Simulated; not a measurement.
The elements of this relaxed trial crystal are hidden behind letters.

```
lattice vectors (Å)
   3.7995    0.0000    0.0000
   0.0000    5.5500    0.0000
   0.0000    0.0000    4.1519
fractional positions
X 0.5000 0.5000 0.6231
X 0.0000 0.5000 0.2214
X 0.5000 0.0000 0.6696
Z 0.0000 0.0000 0.1659
```

All numbers below come from DFT PBE, scalar-relativistic, plane waves, PAW. Plane waves to 420 eV, a 10×6×10 mesh through Γ for the 4-atom cell and 0.10 eV Gaussian smearing; no spin polarisation.

| Item | Value |
| --- | --- |
| Space group | Pmm2 (No. 25) |
| Conventional cell | a = 3.800 Å, b = 5.550 Å, c = 4.152 Å |
| Volume per atom | 21.89 Å³ |
| Density | 5.76 g/cm³ |
| Energy over the elements | +0.09 eV/atom |
| Gap on the 10×6×10 mesh of the 4-atom cell | 0 eV (a metal) |

Energies are uncorrected and count from the elements' standard states at the same level.

Question: X is a p-block element of period 4 and Z is a p-block element of period 4. Which elements are they?

Answer: X = As, Z = Se, so the formula is As3Se. Density times volume gives a mean mass of 5.76 × 21.89/1.6605 = 75.9 u per atom, and this set has 75.9 u. Around As on its first site lie 2 As at 2.53 Å, 2 As at 2.78 Å and 2 As at 3.13 Å; around As on its second site lie 2 As at 2.53 Å, 2 Se at 2.78 Å and 2 As at 3.13 Å; Se has 6 As at 2.78–2.83 Å; 1 more site not described. Other sets within the hints have nearly the same mass, so mass alone doesn't settle it; this one was computed.

An odd number of electrons in the primitive cell allows no gap without spin; a larger cell or a magnetic state could open one. The cell is a metal run without spin; a magnetic state may lie lower. A structure relaxed within its symmetry needn't be a true minimum. Another cell of the same search, in P2_1/m, lies 54 meV/atom lower, so this cell isn't the stable form at this level.

Time and hardware: 3 of the runs behind this (PBE cell relaxation; inputs of 4 to 8 atoms) took 4 to 8.9 min of wall time each, on 1 to 4 threads of AMD EPYC 7571. Launch command of the longest: `dft run input.yaml --threads 1 --pin off --max-ram 2560MiB --backend cpu --events-out ev --progress --plain --runs-dir out`. The hosts were shared, and the program was a development build.
